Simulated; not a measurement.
Computed with DFT PBE, scalar-relativistic, plane waves, PAW. Settings: cutoff 420 eV, Γ-centred meshes spaced at most about 0.3 Å⁻¹, and about 0.25 Å⁻¹ or finer for metals (2π included), Gaussian smearing. No spin polarisation.

All energies are static (0 K, no zero-point motion).

Two forms of Si4PI were relaxed alike.

A.

```cif
data_structure
_symmetry_space_group_name_H-M 'P4/mmm'
_symmetry_Int_Tables_number 123
_cell_length_a 3.4657
_cell_length_b 3.4657
_cell_length_c 9.7900
_cell_angle_alpha 90.000
_cell_angle_beta 90.000
_cell_angle_gamma 90.000
_cell_volume 117.59
loop_
_atom_site_label
_atom_site_type_symbol
_atom_site_symmetry_multiplicity
_atom_site_Wyckoff_symbol
_atom_site_fract_x
_atom_site_fract_y
_atom_site_fract_z
_atom_site_occupancy
Si1 Si 2 h 0.50000 0.50000 0.13257 1
Si2 Si 2 g 0.00000 0.00000 0.76316 1
P1 P 1 a 0.00000 0.00000 0.00000 1
I1 I 1 d 0.50000 0.50000 0.50000 1
```

B.

```cif
data_structure
_symmetry_space_group_name_H-M 'F-43m'
_symmetry_Int_Tables_number 216
_cell_length_a 7.6047
_cell_length_b 7.6047
_cell_length_c 7.6047
_cell_angle_alpha 90.000
_cell_angle_beta 90.000
_cell_angle_gamma 90.000
_cell_volume 439.79
loop_
_atom_site_label
_atom_site_type_symbol
_atom_site_symmetry_multiplicity
_atom_site_Wyckoff_symbol
_atom_site_fract_x
_atom_site_fract_y
_atom_site_fract_z
_atom_site_occupancy
Si1 Si 16 e 0.62660 0.12660 0.12660 1
P1 P 4 a 0.00000 0.00000 0.00000 1
I1 I 4 c 0.25000 0.25000 0.25000 1
```

Problem. Which is lower in energy, and by how much?

Solution. A is lower, by 0.39 eV/atom. A has space group P4/mmm (No. 123), 19.6 Å³/atom and no gap on its mesh; B has space group F-43m (No. 216), 18.3 Å³/atom and no gap. Counting P or Si atoms around I (for each partner element, those within 1.25 times its shortest distance or 1.15 times the sum of covalent radii, where it is the nearest in units of that sum or under 1.3; the shortest distance is added where it exceeds 1.18 times the sum of covalent radii), A has I 10 from 3.6 Å and B has I 12 from 3.2 Å. The lower one is the more open, so pressure narrows the difference. Even the lower one lies +0.49 eV/atom against the reference forms of the elements (uncorrected), so neither is stable at this level. Both come from invented guesses. The lowest form computed isn't among them: it has space group P4/mmm (No. 123), 20.2 Å³/atom and lies 59 meV/atom below the best shown.

Weakly bound directions are ill-defined at this level, which has no dispersion term (P4/mmm), and this can change margins and order among such cells. These runs have no spin–orbit coupling, which can matter for I. Cells relaxed within their symmetry can be saddle points. Some types were kept out of the candidates beforehand, so the set may lack a known form.
